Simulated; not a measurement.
Competing defect configurations in bixbyite In2O3, charge +1

Calculated with an electronic-structure code (density functional theory, PAW, plane waves); no spin–orbit coupling unless a column names it. Supercell In32O47H, charge +1, a = 10.161 Å, b = 10.161 Å, c = 10.161 Å, α = 90.00°, β = 90.00°, γ = 90.00°, the single k point (¼, ¼, ¼) without its symmetry partners. All starts hold the same atoms, so total energies compare directly. Each was relaxed with PBEsol in a fixed cell; other functionals are single points on PBEsol atoms.

Starts (places in fractions of the cell):
- start 1: H started on an O site at (0.610, 0.345, 0.382)
- start 2: an O vacancy and H started in the widest void, 2.27 Å apart on the ideal sites at (0.610, 0.345, 0.382; 0.616, 0.122, 0.384)

Problem. Which start is likely to end lowest, and by about how much?

Solution. All starts ended in one structure, by their energies and neighbours.

| start | PBEsol energy above the lowest (eV) | HSE06 energy above the lowest (eV) | moment (μB; PBEsol, HSE06) | nearest atoms at the end (Å) |
| --- | --- | --- | --- | --- |
| start 1 | 0.00 | 0.00 | 0 (no spin) | In 2.06, In 2.17, In 2.46, In 2.48 |
| start 2 | 0.00 | 0.00 | 0 (no spin) | In 2.06, In 2.17, In 2.44, In 2.50 |

In start 2 an atom moved over 1.2 Å, so the end is another structure than the start's name says.

Nearest atoms count from the first placed atom, else from the first vacant site. Each end is a point of small forces, not tested as a minimum, and a lower structure may exist that no start reached.

Run times: 4 timed runs behind this (inputs of 80 atoms) needed 12 to 38 s of wall time each, on one NVIDIA GB300 GPU, with 8 threads of Arm Neoverse V2. Among them: PBEsol relaxation, 18 s; HSE06 single point (2 runs), 38 s each. Launch command: `dft run in.yaml --threads 8 --pin off --max-ram 118750MiB --runs-dir r --events-out ev --progress --plain --backend cuda --devices 0,`. This isn't a like-for-like benchmark. The hosts were shared with other jobs. The program was a development build.
